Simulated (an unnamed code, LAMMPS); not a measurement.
# Al2O3 with crystalline order left by the classical run (125 atoms): where an added charge goes, part 3 of 4

Aim: add and remove one electron in Al2O3 with crystalline order left by the classical run (125 atoms), with atoms held and relaxed, and read trapping energy and localisation.

unnamed code; Kohn-Sham DFT, PBE, PAW (set soft_2), plane waves.

The cell: 50 Al and 75 O. The quench rate of 10 K/ps is many orders above laboratory rates. The network of bonds at the start is that of the classical potential that made the cell. Only the Γ point is sampled, in a cell whose shortest periodic width is 11 Å.

So far. Step 7 (An extra electron, levels at the relaxed geometry): An extra electron, levels at the relaxed geometry: the energy stands 8.62 eV above that of the reference, with a moment of 0.64 μB. Step 8 (Neutral at the geometry of the electron): Neutral at the geometry of the electron: the energy stands 0.00776 eV above that of the reference.

## 9. An extra hole, atoms held

The electron count changes by one with the atoms held: a vertical process, on a uniform background, with spin and a narrow Fermi–Dirac smearing. Its energy against the neutral cell hangs on the program's zero of potential.

input.yaml

```yaml
crystal:
  lattice:
    - [11.1542, 0.0, 0.0]
    - [0.0, 11.1542, 0.0]
    - [0.0, 0.0, 11.1542]
  atoms:
    [... the 125 atom lines of step 4 ...]
total_charge: 1
kpoints:
  mp_grid: { grid: [1, 1, 1] }
hamiltonian:
  xc: pbe
scf:
  occupations: { method: fermi_dirac, width: 0.01 }
  lower_state_search: "off"
output:
  forces: true
  stress: true
  populations: true
  dos:
    method: { smearing: { sigma: 0.1 } }
    de: 0.1
    projected: { site_lists: { Al: [Al], O: [O] } }
  eigenvalues: true
  write_density: true
  write_potential: true
  volumetric_format: npy
magnetization:
  spin_polarized: true
  initial_magnetization: 1
```

Launch:

```console
> dft run input.yaml --threads 4 --pin off --max-ram 8192MiB --backend cpu --events-out ev --progress --plain --runs-dir out
```

Numbers of over 12 decimals in the logs are rounded to 6 here.

The log of the run:

```text
[...]
Crystal: 125 atoms, lattice volume = 1387.763 Å³
Basis set: ecut = 420 eV, 27201 PW (Γ), exchange–correlation on 150×150×150 points (8 copies of the dense FFT grid, shifted against one another)
Bands: 425, of which v1, the nominal top of the filled ones, is band 300 counted from 1 (299 counted from 0)
Symmetry: 1 space group operations
[...]
k-points: 1
[...]
Starting moments: Σ|m| = 1 μB on 125 of 125 sites
[...]
SCF iter   1: F=—  HF=-69674.203620 eV  |F-HF|=—  |Δ(HF+E_count)|=         —  Δρ=6.22e-2 (↑6.19e-2 ↓6.22e-2)  dr2=2.24e2  dr2_m=4.37e-1  M=1.000 μB ∫|m|=1.022 μB  β_m=1.00  ethr=3.10e-3  ⟨swp⟩=6.0  Hψ=3646  notcnv=0  defer=96
[...]
SCF iter   2: F=—  HF=-69623.567753 eV  |F-HF|=—  |Δ(HF+E_count)|=         —  Δρ=2.97e-2 (↑2.72e-2 ↓2.97e-2)  dr2=5.03e1  dr2_m=5.54e-1  M=0.901 μB ∫|m|=1.047 μB  β_m=0.30  ethr=3.10e-3  ⟨swp⟩=2.0  Hψ=1590  notcnv=0  defer=236
[...]
SCF iter  10: F=—  HF=-69612.617444 eV  |F-HF|=—  |Δ(HF+E_count)|=   3.39e-2  Δρ=4.42e-3 (↑2.06e-3 ↓4.42e-3)  dr2=7.96e-1  dr2_m=4.32e-2  M=0.745 μB ∫|m|=0.851 μB  β_m=0.30  ethr=1.24e-4  ⟨swp⟩=2.0  Hψ=631  notcnv=0  defer=236
[...]
SCF iter  12: F=—  HF=-69612.644164 eV  |F-HF|=—  |Δ(HF+E_count)|=   4.88e-2  Δρ=4.62e-3 (↑1.66e-3 ↓4.62e-3)  dr2=8.36e-1  dr2_m=3.82e-2  M=0.999 μB ∫|m|=1.089 μB  β_m=0.15  ethr=1.24e-4  ⟨swp⟩=2.5  Hψ=1036  notcnv=0  defer=236
[...]
SCF iter  39: F=-69612.622081 eV  HF=-69612.622081 eV  |F-HF|=1.78e-8  |Δ(HF+E_count)|=  8.29e-10  Δρ=9.39e-7 (↑1.02e-7 ↓9.39e-7)  dr2=2.11e-8  dr2_m=2.73e-9  M=1.000 μB ∫|m|=1.102 μB  β_m=0.30  ethr=1.01e-12  ⟨swp⟩=5.0  Hψ=3185  notcnv=0  recentre
SCF iter  40: F=-69612.622081 eV  HF=-69612.622081 eV  |F-HF|=8.59e-10  |Δ(HF+E_count)|=  7.28e-11  Δρ=2.23e-7 (↑5.40e-8 ↓2.23e-7)  dr2=1.16e-9  dr2_m=1.67e-10  M=1.000 μB ∫|m|=1.102 μB  ethr=1.01e-12  ⟨swp⟩=5.0  Hψ=3160  notcnv=0
SCF 1 converged in 40 iterations: F = -69612.622081 eV  dr2 = 1.16e-9
[...]
SCF converged after 40 iterations
Magnetization: 0.9999 μB (299.9999 up, 299.0001 down)
Absolute magnetization: 1.1035 μB (∫|ρ↑−ρ↓|, with the PAW one-centre terms)
[...]
Per-site moments (μB) at R_I (Å): [(-2.6419456139549017e-5, 0.760262), (-4.3727054521017336e-5, 0.768693), (-4.1991843367905086e-5, 0.737224), (-3.5539967767138765e-5, 0.761853), (1.5767564312834234e-5, [...]
Free energy (F): -69612.622081 eV
[...]
Internal energy: -69612.612215 eV  (E = F + TS)
E sigma→0 (E₀):  -69612.617148 eV
Entropy (-TS):   -0.009866 eV (-0.079 meV/atom)
Fermi energy:    4.891967 eV
[...]
Σ components = -69612.622081   (vs F -69612.622081, Δ=0.00e0)
--- Forces (eV/Å), atoms counted from 1 ---
  atom   1  Al     0.02924565    -0.05948609     0.03318373
  atom   2  Al     0.03309753    -0.02038072    -0.00696649
  atom   3  Al    -0.00143458    -0.03100416     0.01417053
  atom   4  Al     0.00878126    -0.01288152     0.05252379
[...]
atom 125  O      0.00728284     0.02462917     0.01778655
  max |Σ_I F_I| component: 1.56e-4 eV/Å
--- Stress (GPa, compression-positive) ---
       -6.956026      -0.256656      -0.049238
       -0.256645      -3.123699      -1.109146
       -0.049241      -1.109159      -4.497111
  P = ⅓ Tr σ = -4.8589 GPa (-48.589 kbar)
--- Band table (eV) ---
[...]
--- Löwdin populations: 125 sites ---
  site symbol       q [e]    m [muB]
     0     Al      1.6742    -0.0003
     1     Al      1.7267    -0.0003
     2     Al      1.6857    -0.0004
[...]
124      O      6.7812     0.0005
  spilling = 0.008105 (of n_electrons = 599.000000)
```

The job ended after 86 s (4 threads of Intel Xeon Platinum 8259CL at 2.50GHz (Skylake/Cascade Lake), shared host; peak memory 3.3 GiB; 5.6 min of CPU time).

An extra hole, atoms held: the energy stands 5.05 eV below that of the reference, with a moment of 1.00 μB.

The levels nearest the highest filled one (over half full), pooled over k-points and spins:

```csv
level less the highest filled one (eV),occupation
-0.0776,1
-0.0352,0.996
-0.011,0.959
0,0.887
0.0373,0.158
3.81,0
3.81,0
5.58,0
```

Spin density in the ac plane at fractional y = 0.117, with atoms of Al and O within 0.2 Å of it.

Values in units of 1e-2 e/Å³, 13 rows by 16 columns, each cell a mean:
```
 0.0  0.1  0.0  0.0  0.0  0.1  0.1  0.0  0.0  0.0  0.0  0.1  0.1  0.0  0.0  0.0
 0.0  0.4  0.3  0.1  0.0  0.0  0.0  0.0  0.0  0.0  0.0  0.0  0.0  0.0  0.0  0.0
 0.0  0.0  0.0  0.0  0.0  0.0  0.0  0.1  0.1  0.0  0.0  0.0  0.0  0.0  0.1  0.1
 0.0  0.0  0.0  0.0  0.0  0.0  0.0  0.0  0.0  0.0  0.0  0.0  0.0  0.0  0.2  0.1
 0.0  0.0  0.0  0.0  0.0  0.0  0.0  0.0  0.0  0.0  0.0  0.0  0.0  0.0  0.0  0.0
 0.0  0.2  0.0  0.0  0.0  0.0  0.0  0.0  0.0  0.0  0.0  0.0  0.0  0.0  0.0  0.0
 0.0  0.0  0.0  0.0  0.0  0.0  0.1  0.1  0.0  0.0  0.0  0.0  0.0  0.0  0.0  0.0
 0.0  0.0  0.0  0.0  0.0  0.0  0.1  0.0  0.0  0.0  0.0  0.0  0.1  0.4  0.1  0.0
 0.0  0.0  0.3  0.5  0.0  0.0  0.0  0.0  0.1  0.0  0.0  0.0  0.0  0.1  0.0  0.0
 0.0  0.0  0.9  2.8  0.2  0.0  0.0  0.1  3.4  2.8  0.0  0.0  0.0  0.0  0.0  0.0
 0.0  0.0  0.0  0.8  0.2  0.0  0.0  0.0  4.7  4.9  0.0  0.0  0.0  0.0  0.0  0.0
 0.0  0.0  0.0  0.0  0.5  1.0  0.1  0.0  0.7  0.8  0.0  0.0  0.0  0.0  0.0  0.1
 0.0  0.0  0.0  0.0  0.3  2.2  0.8  0.0  0.0 -0.1  0.0  0.0  0.0  0.0  0.0  0.0
```
Columns run along a (11.2 Å), rows up along c (11.2 Å). Atoms in or near the plane, at fractional coordinates: Al at (0.90, 0.56), Al at (0.27, 0.51), Al at (0.37, 0.21), Al at (0.57, 0.95), Al at (0.10, 0.73), O at (0.84, 0.41), O at (0.51, 0.80), O at (0.55, 0.20), O at (0.20, 0.25), O at (0.97, 0.10), O at (0.74, 0.95), O at (0.33, 0.06), O at (0.91, 0.75), O at (0.13, 0.88) and more.

## 10. An extra hole, atoms relaxed

The atoms now respond to the charge; the energy gained comes from screening by the atoms, from trapping if the charge localises, and from any strain left in the reference.

input.yaml, the sections that differ from step 9:

```yaml
output:
  forces: true
relax:
  f_tol: 0.05
  max_steps: 90
# crystal, total_charge, kpoints, hamiltonian, scf, magnetization: as in step 9
```

The log of the run:

```text
[...]
Crystal: 125 atoms, lattice volume = 1387.763 Å³
Basis set: ecut = 420 eV, 27201 PW (Γ), exchange–correlation on 150×150×150 points (8 copies of the dense FFT grid, shifted against one another)
Bands: 425, of which v1, the nominal top of the filled ones, is band 300 counted from 1 (299 counted from 0)
Symmetry: 1 space group operations
[...]
k-points: 1
[...]
Starting moments: Σ|m| = 1 μB on 125 of 125 sites
[...]
SCF iter   1: F=—  HF=-69674.203620 eV  |F-HF|=—  |Δ(HF+E_count)|=         —  Δρ=6.22e-2 (↑6.19e-2 ↓6.22e-2)  dr2=2.24e2  dr2_m=4.37e-1  M=1.000 μB ∫|m|=1.022 μB  β_m=1.00  ethr=3.10e-3  ⟨swp⟩=6.0  Hψ=3646  notcnv=0  defer=96
[...]
SCF iter   2: F=—  HF=-69623.567746 eV  |F-HF|=—  |Δ(HF+E_count)|=         —  Δρ=2.97e-2 (↑2.72e-2 ↓2.97e-2)  dr2=5.03e1  dr2_m=5.54e-1  M=0.901 μB ∫|m|=1.047 μB  β_m=0.30  ethr=3.10e-3  ⟨swp⟩=2.0  Hψ=1590  notcnv=0  defer=236
[...]
SCF iter  10: F=—  HF=-69612.617431 eV  |F-HF|=—  |Δ(HF+E_count)|=   3.39e-2  Δρ=4.42e-3 (↑2.06e-3 ↓4.42e-3)  dr2=7.96e-1  dr2_m=4.32e-2  M=0.745 μB ∫|m|=0.851 μB  β_m=0.30  ethr=1.24e-4  ⟨swp⟩=2.0  Hψ=631  notcnv=0  defer=236
[...]
SCF iter  12: F=—  HF=-69612.644139 eV  |F-HF|=—  |Δ(HF+E_count)|=   4.88e-2  Δρ=4.62e-3 (↑1.66e-3 ↓4.62e-3)  dr2=8.36e-1  dr2_m=3.82e-2  M=0.999 μB ∫|m|=1.089 μB  β_m=0.15  ethr=1.24e-4  ⟨swp⟩=2.5  Hψ=1036  notcnv=0  defer=236
[...]
SCF iter  33: F=-69612.622079 eV  HF=-69612.622081 eV  |F-HF|=2.15e-6  |Δ(HF+E_count)|=   1.39e-7  Δρ=1.14e-5 (↑1.55e-6 ↓1.14e-5)  dr2=2.65e-6  dr2_m=4.74e-7  M=1.000 μB ∫|m|=1.102 μB  β_m=0.22  ethr=1.59e-9  ⟨swp⟩=1.0  Hψ=1472  notcnv=0
SCF iter  34: F=-69612.622081 eV  HF=-69612.622081 eV  |F-HF|=1.15e-7  |Δ(HF+E_count)|=   2.24e-8  Δρ=3.26e-6 (↑1.07e-6 ↓3.26e-6)  dr2=1.97e-7  dr2_m=4.12e-8  M=1.000 μB ∫|m|=1.102 μB  ethr=4.43e-10  ⟨swp⟩=1.0  Hψ=1473  notcnv=0
SCF 1 converged in 34 iterations: F = -69612.622081 eV  dr2 = 1.97e-7
[...]
relax step   1: F+E_penalty+E_count = -69612.62208092 eV  Δ(F+E_penalty+E_count) = +0.000e0 eV  max|allowed force component| = 7.625e-1 eV/Å  Δτ_max = 0.0000 Å  (34 SCF iters, dr2 threshold 6.25e-5 eV, accepted)
[... from here on, the SCF cycles and remarks between the steps are left out ...]
relax step   2: F+E_penalty+E_count = -69612.72083779 eV  Δ(F+E_penalty+E_count) = -9.876e-2 eV  max|allowed force component| = 5.008e-1 eV/Å  Δτ_max = 0.0312 Å  (15 SCF iters, dr2 threshold 3.63e-5 eV, accepted)
relax step   3: F+E_penalty+E_count = -69612.79050160 eV  Δ(F+E_penalty+E_count) = -6.966e-2 eV  max|allowed force component| = 1.891e-1 eV/Å  Δτ_max = 0.0414 Å  (15 SCF iters, dr2 threshold 1.57e-5 eV, accepted)
relax step   4: F+E_penalty+E_count = -69612.76835371 eV  Δ(F+E_penalty+E_count) = +2.215e-2 eV  max|allowed force component| = 7.941e-1 eV/Å  Δτ_max = 0.2000 Å  (17 SCF iters, dr2 threshold 5.10e-6 eV, rejected (line search))
relax step   5: F+E_penalty+E_count = -69612.86311695 eV  Δ(F+E_penalty+E_count) = -7.262e-2 eV  max|allowed force component| = 1.441e-1 eV/Å  Δτ_max = 0.0975 Å  (19 SCF iters, accepted)
relax step   6: F+E_penalty+E_count = -69612.89516716 eV  Δ(F+E_penalty+E_count) = -3.205e-2 eV  max|allowed force component| = 3.405e-1 eV/Å  Δτ_max = 0.0975 Å  (12 SCF iters, dr2 threshold 2.96e-6 eV, accepted)
relax step   7: F+E_penalty+E_count = -69612.91380480 eV  Δ(F+E_penalty+E_count) = -1.864e-2 eV  max|allowed force component| = 2.237e-1 eV/Å  Δτ_max = 0.0440 Å  (7 SCF iters, dr2 threshold 6.73e-5 eV, accepted)
relax step   8: F+E_penalty+E_count = -69612.92266142 eV  Δ(F+E_penalty+E_count) = -8.857e-3 eV  max|allowed force component| = 2.576e-1 eV/Å  Δτ_max = 0.0446 Å  (6 SCF iters, dr2 threshold 2.16e-5 eV, accepted)
relax step   9: F+E_penalty+E_count = -69612.93642308 eV  Δ(F+E_penalty+E_count) = -1.376e-2 eV  max|allowed force component| = 1.155e-1 eV/Å  Δτ_max = 0.0454 Å  (7 SCF iters, dr2 threshold 2.87e-5 eV, accepted)
relax step  10: F+E_penalty+E_count = -69612.94257634 eV  Δ(F+E_penalty+E_count) = -6.153e-3 eV  max|allowed force component| = 9.695e-2 eV/Å  Δτ_max = 0.0141 Å  (6 SCF iters, dr2 threshold 2.68e-6 eV, accepted)
relax step  11: F+E_penalty+E_count = -69612.53542064 eV  Δ(F+E_penalty+E_count) = +4.072e-1 eV  max|allowed force component| = 6.739e-1 eV/Å  Δτ_max = 0.2000 Å  (11 SCF iters, rejected (line search))
relax step  12: F+E_penalty+E_count = -69612.95168128 eV  Δ(F+E_penalty+E_count) = -9.105e-3 eV  max|allowed force component| = 4.057e-2 eV/Å  Δτ_max = 0.0462 Å  (11 SCF iters, accepted)
SCF converged after 11 iterations
Magnetization: 1.0000 μB (300.0000 up, 299.0000 down)
Absolute magnetization: 1.1053 μB (∫|ρ↑−ρ↓|, with the PAW one-centre terms)
[...]
Per-site moments (μB) at R_I (Å): [(-8.99959933079172e-6, 0.757314), (-3.851098126885527e-6, 0.771183), (-2.9537772582702487e-6, 0.736799), (-1.2074120789982316e-6, 0.762416), (9.620072764707119e-5, 0.706663), [...]
Free energy (F): -69612.951681 eV
[...]
Internal energy: -69612.951681 eV  (E = F + TS)
E sigma→0 (E₀):  -69612.951681 eV
Entropy (-TS):   -0.000000 eV (-0.000 meV/atom)
Fermi energy:    5.397516 eV
[...]
Σ components = -69612.951681   (vs F -69612.951681, Δ=0.00e0)
--- Forces (eV/Å), atoms counted from 1 ---
  atom   1  Al     0.00224835    -0.00655814    -0.01302164
  atom   2  Al    -0.00074072     0.00786861     0.01412162
  atom   3  Al     0.00006502     0.00009665     0.00090090
  atom   4  Al     0.01416301     0.00363268    -0.02289473
[...]
atom 125  O      0.00253298     0.00473988     0.00660840
  max |Σ_I F_I| component: 2.17e-4 eV/Å
--- Relaxed structure (12 steps of the walk, 10 accepted, 0 SCFs on fresh bases) ---
  F+E_penalty+E_count = -69612.95168128 eV   max|allowed force component| = 4.057e-2 eV/Å
  atoms:
    - { symbol: Al, position: [0.900453, 0.109935, 0.560437] }
    - { symbol: Al, position: [0.897654, 0.945216, 0.763886] }
    - { symbol: Al, position: [0.847766, 0.811620, 0.511213] }
    - { symbol: Al, position: [0.598058, 0.797484, 0.390212] }
[...]
- { symbol: O, position: [0.075200, 0.933888, 0.733667] }
```

Elapsed: 5.3 min, on 4 threads; peak memory 3.3 GiB; 21 min of CPU time.

The relaxation converged after 12 steps, 0.330 eV below its start, with a largest force component of 0.041 eV/Å.

An extra hole, atoms relaxed: the energy stands 5.38 eV below that of the reference, with a moment of 1.00 μB.

## 11. An extra hole, levels at the relaxed geometry

A single point at the new geometry gives levels and spin density.

Input and log are left out; they have the form of those shown for this kind of step.

Wall time 54 s (4 threads of Intel Xeon Platinum 8259CL at 2.50GHz (Skylake/Cascade Lake), shared host); peak memory 3.3 GiB.

An extra hole, levels at the relaxed geometry: the energy stands 5.38 eV below that of the reference, with a moment of 1.00 μB.

Local excerpt of 13 atoms (numbers count through the whole input) about O80, which holds the most spin; x, y, z are measured from there.

```csv
atom,x,y,z,distance (Å),Löwdin charge (e),moment (μB)
O80,0.00,0.00,0.00,0.00,-0.59,0.45
Al19,-0.34,1.75,0.08,1.79,1.31,0.00
Al27,-0.34,-1.73,-0.39,1.81,1.30,0.00
O108,0.40,-1.73,1.61,2.39,-0.69,0.26
O102,-0.42,1.64,-1.80,2.47,-0.79,0.09
O104,1.69,-1.54,-1.11,2.54,-0.81,0.00
Al6,2.43,0.13,-0.85,2.57,1.31,0.00
O112,0.33,2.04,1.87,2.79,-0.79,0.00
O99,-1.11,-1.33,-2.23,2.83,-0.81,0.00
O117,2.15,1.85,-0.27,2.85,-0.82,0.00
O114,-2.05,-1.93,0.72,2.90,-0.82,0.00
O81,-2.21,1.84,0.45,2.91,-0.83,0.00
O68,2.70,-0.09,1.20,2.95,-0.80,0.00
```

The distance from O80 to O108 changes most, from 2.68 Å in the neutral cell to 2.39 Å.

The levels nearest the highest filled one (over half full), pooled over k-points and spins:

```csv
level less the highest filled one (eV),occupation
-0.195,1
-0.192,1
-6.0e-4,1
0,1
0.346,0
3.44,0
3.44,0
5.21,0
```

(Part 3 of 4 ends here.)

[Logs are printed without paths, hosts, clocks, repeated set-up lines and the standing remarks that a program may print on its own settings, such as how far it seeks lower states.]

[Hosts, paths, dates, database ids (printed as entryN), source tags and the programs' standing remarks are cut or masked in the printed files.]
